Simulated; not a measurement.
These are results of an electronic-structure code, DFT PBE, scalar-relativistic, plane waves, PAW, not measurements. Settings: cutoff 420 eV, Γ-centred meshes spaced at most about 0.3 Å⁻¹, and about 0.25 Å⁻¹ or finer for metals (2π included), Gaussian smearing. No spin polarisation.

All energies are static (0 K, no zero-point motion).

Compare these two cells of Nb2MoN3, each relaxed at this level.

A.

```
CELL_PARAMETERS angstrom
2.91574 0.00000 0.00000
-1.45787 2.52510 0.00000
0.00000 0.00000 17.26204
ATOMIC_POSITIONS crystal
Nb 0.33333 0.66667 0.41774
Nb 0.66667 0.33333 0.58226
Nb 0.33333 0.66667 0.08226
Nb 0.66667 0.33333 0.91774
Mo 0.33333 0.66667 0.25000
Mo 0.66667 0.33333 0.75000
N 0.00000 0.00000 0.50000
N 0.66667 0.33333 0.32809
N 0.66667 0.33333 0.17191
N 0.00000 0.00000 0.00000
N 0.33333 0.66667 0.67191
N 0.33333 0.66667 0.82809
```

B.

```
CELL_PARAMETERS angstrom
5.08345 0.00000 0.00000
-2.54173 4.40240 0.00000
0.00000 0.00000 2.86223
ATOMIC_POSITIONS crystal
Nb 0.33333 0.66667 0.00000
Nb 0.66667 0.33333 0.00000
Mo 0.00000 0.00000 0.00000
N 0.33241 0.00000 0.50000
N 0.66759 0.66759 0.50000
N 0.00000 0.33241 0.50000
```

**Question.** Which is lower in energy, and by how much?

**Answer.** B is lower, by 110 meV/atom. A has space group P6_3/mmc (No. 194), 10.6 Å³/atom and no gap on its mesh; B has Nb and Mo ordered on tungsten carbide sites, space group P-62m (No. 189), 10.7 Å³/atom and no gap. In A, Nb has 6 N at 2.20–2.29 Å, 1 Mo at 2.90 Å and 6 Nb at 2.92 Å; Mo has 6 N at 2.16 Å and 2 Nb at 2.90 Å; around N on a site of symmetry -3m lie 6 Nb at 2.20 Å; 1 more site not described. In B, Nb is surrounded by 6 N at 2.22 Å, 5 Nb at 2.86–2.93 Å and 3 Mo at 2.93 Å; around Mo lie 6 N at 2.21 Å, 2 Mo at 2.86 Å and 6 Nb at 2.93 Å; N is surrounded by 2 Mo at 2.21 Å and 4 Nb at 2.22 Å. Both come from invented guesses.

Cells relaxed within their symmetry can be saddle points.
